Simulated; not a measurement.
Crystal: BIr.

```
B Ir
1.0
     2.73593    0.00000    0.00000
     0.00000    2.73593    0.00000
     0.00000    0.00000    2.73593
B Ir
1 1
Direct
  0.50000 0.50000 0.50000
  0.00000 0.00000 0.00000
```

The cell was built by a generator and needn't be a form met in nature.

* Program: an electronic-structure code
* Task: relaxation of cell and atoms
* Functional: LDA
* Potentials or basis: built-in PAW
* Cutoff: 420 eV (not typed: the program's choice for these potentials)
* k mesh: 10 × 10 × 10
* Occupations: fermi-dirac, width 0.05 eV
* Spin: no spin polarisation
* Hubbard terms: Ir d U = 1 eV

At the start: volume 10.24 Å³/atom.

Problem. How do energy, volume and symmetry change on relaxing?

Solution. It ends after 5 steps and the volume is 9.84 Å³/atom (-3.9 %); space group Pm-3m (No. 221, to 0.05 Å).

Step by step:
```csv
step,energy change (eV),largest force (eV/Å),volume (Å³)
1,0.0000,0.0000,20.48
2,-0.0223,0.0000,19.20
3,-0.0363,0.0000,19.72
4,-0.0364,0.0000,19.68
5,-0.0357,0.0000,19.68
```

Final structure:
```
B Ir
1.0
     2.70004    0.00000    0.00000
     0.00000    2.70004    0.00000
     0.00000    0.00000    2.70004
B Ir
1 1
Direct
  0.50000 0.50000 0.50000
  0.00000 0.00000 0.00000
```

Caveat: the plane-wave basis is chosen anew once the cell has moved, so the energies of steps on either side of that aren't comparable; U without spin polarisation on a metal has little footing; the PAW data sets come from PBE, with cores solved anew for the run's functional, which leaves a small shift of forces and pressure; the U is typed as a test and isn't derived for this compound.

Cost: the LDA+U cell relaxation behind this (2 atoms in its input) took 4.5 s of wall time on 2 threads of Arm Neoverse V2, with a peak memory of 0.3 GiB. Launch command: `dft run input.yaml --threads 2 --pin off --max-ram 5632MiB --backend cpu --events-out ev --progress --plain --runs-dir out`. The host was shared with other jobs. The program was a development build.
